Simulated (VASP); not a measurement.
# TlF in VASP: one cell, several levels of theory

What does VASP give for TlF (CsCl type), under +1.9 % equal strain in all directions, the cell held fixed? Runs: PBE, r2SCAN. The results are then set beside those of the unnamed code for the same cell. This is a trial cell built on a prototype, not taken from a measured structure, and it needn't be the compound's ground state.

The runs shown are made with VASP 6.6.1. PAW datasets, plane waves. Values at 0 K without nuclear motion; spin polarisation is off, and the phase may be a hypothetical one.

## 1. The cell

The cell comes from an earlier relaxation with r2SCAN in another program.

The symmetry is Pm-3m (No. 221, cubic); a = 3.426 Å in the conventional setting, 20.10 Å³ an atom. Around Tl lie 8 F at 2.97 Å; around F lie 8 Tl at 2.97 Å.

Coordinates:

```
CELL_PARAMETERS angstrom
3.42560 0.00000 0.00000
0.00000 3.42560 0.00000
0.00000 0.00000 3.42560
ATOMIC_POSITIONS crystal
Tl 0.00000 0.00000 0.00000
F 0.50000 0.50000 0.50000
```

## 2. PBE

The input, INCAR:

```
ENCUT = 520.000000
SIGMA = 0.020000
EDIFF = 1.00e-07
GGA = PE
PREC = Accurate
IBRION = -1
ISIF = 2
ISMEAR = -1
NBANDS = 17
NELM = 120
NSW = 0
LASPH = .TRUE.
LCHARG = .FALSE.
LWAVE = .FALSE.
LREAL = .FALSE.
```

The input, KPOINTS:

```
KPOINTS created by Atomic Simulation Environment
0
Gamma
8 8 8
0 0 0
```

The input, KPOINTS_OPT:

```
special points
4
Reciprocal
0.0000000000 0.0000000000 0.0000000000 1
0.0000000000 0.5000000000 0.0000000000 1
0.5000000000 0.5000000000 0.0000000000 1
0.5000000000 0.5000000000 0.5000000000 1
```

The input, POSCAR:

```
Tl F
 1.0000000000000000
     3.4255989574000001    0.0000000000000000    0.0000000000000000
     0.0000000000000000    3.4255989574000001    0.0000000000000000
     0.0000000000000000    0.0000000000000000    3.4255989574000001
 Tl  F
   1   1
Cartesian
  0.0000000000000000  0.0000000000000000  0.0000000000000000
  1.7127994786999998  1.7127994786999998  1.7127994786999998
```

Potentials: the recommended PBE PAW datasets, 20 valence electrons in the neutral cell.

Started as:

```bash
$ mpirun -np 1 vasp_std
```

## 3. Single point with r2SCAN

The input, INCAR:

```
ENCUT = 520.000000
SIGMA = 0.010000
EDIFF = 1.00e-07
ALGO = Normal
METAGGA = R2SCAN
PREC = Accurate
IBRION = -1
ISIF = 2
ISMEAR = 0
NBANDS = 17
NELM = 120
NSW = 0
LASPH = .TRUE.
LCHARG = .FALSE.
LWAVE = .FALSE.
LREAL = .FALSE.
```

KPOINTS is that of step 2.

KPOINTS_OPT is that of step 2.

POSCAR is that of step 2.

Q: Predict the outcome of this session. Wanted: for each run, gap; pressure; the unnamed code: gap; the unnamed code: pressure.

**Answer**, as computed:

| level | gap (eV) | pressure (GPa) | unnamed code: gap (eV) | unnamed code: pressure (GPa) |
| --- | --- | --- | --- | --- |
| PBE | 1.85 | -0.08 | 1.83 | 0.13 |
| r2SCAN | 2.16 | -2.55 | 2.14 | -2.40 |

The gap runs from 1.85 eV (PBE) to 2.16 eV (r2SCAN). Spin-orbit coupling is left out, though the cell holds Tl (Z = 81); in an element this heavy it can shift bands and gaps by tenths of an eV. At this one volume the pressure spans -2.6 GPa (r2SCAN) to -0.1 GPa (PBE): PBE wants the largest cell and r2SCAN the smallest. The two programs agree on the gap within 0.03 eV, far less than the spread between functionals. The two codes have different PAW datasets and cutoffs.

Wall time of the runs with 2 atoms in the input: PBE single point, 9.5 s; r2SCAN single point, 42 s. They ran on one MPI rank of Intel Xeon 6975P-C. This isn't a like-for-like benchmark. The hosts were shared with other jobs, which can slow a run.
